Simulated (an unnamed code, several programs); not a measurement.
An ordered 4-atom cell of BeCdO2 on the zincblende lattice (P-4m2), relaxed with PBE in the unnamed code (plane waves, PAW): space group P-4m2 (No. 115), tetragonal; a = 3.017 Å, c = 4.852 Å in the conventional setting, 11.04 Å³ an atom. Be is surrounded by 4 O at 1.72 Å; O is surrounded by 2 Be at 1.72 Å and 2 Cd at 2.19 Å; Cd is surrounded by 4 O at 2.19 Å. The cell was then scaled with its shape and fractional coordinates held, which makes it stiffer than a relaxed compression. The cell comes from a prototype generator: it can be a known phase or a hypothetical one. Spin polarisation is off.

```
V (Å³/atom)  E (meV/atom)
     10.375         19.65
     11.037          0.00
     11.368          4.17
     11.699         15.92
```

Problem. Pass a cubic E = c₀ + c₁u + c₂u² + c₃u³, with u = V − 11.120 Å³, through these points.

Solution. c₀ = 0.26, c₁ = +6.438, c₂ = 39.080, c₃ = -6.0320 (meV and Å³).

Problem. Where is the minimum, and what bulk modulus follows?

Solution. dE/du = 0 at u = -0.081, so V₀ = 11.04 Å³. B = V₀ d²E/dV² = 11.04 × (2c₂ + 6c₃u) = 11.04 × 81.087 = 895 meV/Å³, and 1 meV/Å³ is 0.16022 GPa: 143 GPa. A third-order Birch-Murnaghan fit to all five points gives 11.04 Å³ and 142 GPa.

Problem. Predict the energy and the pressure at the withheld volume, 10.706 Å³.

Solution. With u = -0.414: E ≈ 4.72 meV and P = −dE/dV ≈ +4.65 GPa. The run gives 4.65 meV and, from its stress, +4.61 GPa.

Time and hardware: 5 of the runs behind this (PBE single point; inputs of 4 atoms) took 1.7 to 2.2 s of wall time each (median 2.2 s), on 2 threads of Arm Neoverse V1. Launch command: `dft run input.yaml --threads 2 --pin off --max-ram 2764MiB --backend cpu --events-out ev --progress --plain --runs-dir out`. The hosts were shared, so the times are rough. The unnamed code was a development build.
